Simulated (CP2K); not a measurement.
The system is NbC.

```
CELL_PARAMETERS angstrom
2.79005 0.00000 0.00000
0.00000 2.79005 0.00000
0.00000 0.00000 2.79005
ATOMIC_POSITIONS crystal
Nb 0.00000 0.00000 0.00000
C 0.50000 0.50000 0.50000
```

The cell was built by a generator and needn't be a form met in nature.

Program: CP2K 2026.2. Alike in all runs: no spin polarisation; cell as given; k mesh 10 × 10 × 10.

**Question.** Order these runs on this cell by their pressure, lowest first.
A. level optB88-vdW; potentials or basis POTENTIAL_UZH Nb GTH-PBE-q13, C GTH-PBE-q4; TZVP-MOLOPT-PBE-GTH basis; smearing fermi-dirac 0.05 eV; EPS_DEFAULT 1.0E-9; CUTOFF of the grids 675 Ry; cutoff of the non-local correlation (Ry) 300
B. level WC; potentials or basis POTENTIAL_UZH Nb GTH-PBE-q13, C GTH-PBE-q4; TZVP-MOLOPT-PBE-GTH basis; smearing fermi-dirac 0.05 eV; EPS_DEFAULT 1.0E-9; CUTOFF of the grids 675 Ry
C. level LDA; potentials or basis GTH_POTENTIALS Nb GTH-PADE-q13, C GTH-PADE-q4; TZVP-MOLOPT-PBE-GTH basis; smearing fermi-dirac 0.0259 eV; EPS_DEFAULT 1.0E-10; points a segment of the path (NPOINTS) 6; bands added on the path 6; CUTOFF of the grids 450 Ry
D. level PBEsol; potentials or basis POTENTIAL_UZH Nb GTH-PBE-q13, C GTH-PBE-q4; TZVP-MOLOPT-PBE-GTH basis; smearing fermi-dirac 0.05 eV; EPS_DEFAULT 1.0E-9; points a segment of the path (NPOINTS) 6; bands added on the path 6; CUTOFF of the grids 675 Ry
E. level LDA; potentials or basis POTENTIAL_UZH Nb GTH-PBE-q13, C GTH-PBE-q4; TZVP-MOLOPT-PBE-GTH basis; smearing fermi-dirac 0.05 eV; EPS_DEFAULT 1.0E-9; points a segment of the path (NPOINTS) 6; bands added on the path 6; CUTOFF of the grids 675 Ry

**Answer.** C (-9.1 GPa), E (-6.6 GPa), D (-3.9 GPa), B (-2.4 GPa), A (5.0 GPa).

Caveats: the basis of atomic orbitals isn't converged, which shifts pressures, moduli and gaps; the potentials were made for another functional, which shifts forces and pressure (some runs).

Wall-clock times with 2 atoms in the input: WC single point, 75 s; optB88-vdW single point, 75 s; LDA band structure (2 runs), 71 to 85 s each. They ran on one thread of Arm Neoverse V2. Launch command of the longest: `OMP_NUM_THREADS=1 cp2k.psmp -i nbc_bands.inp -o nbc_bands.out`. The times give a sense of scale, and aren't a controlled comparison. The hosts were shared with other jobs, which can slow a run.
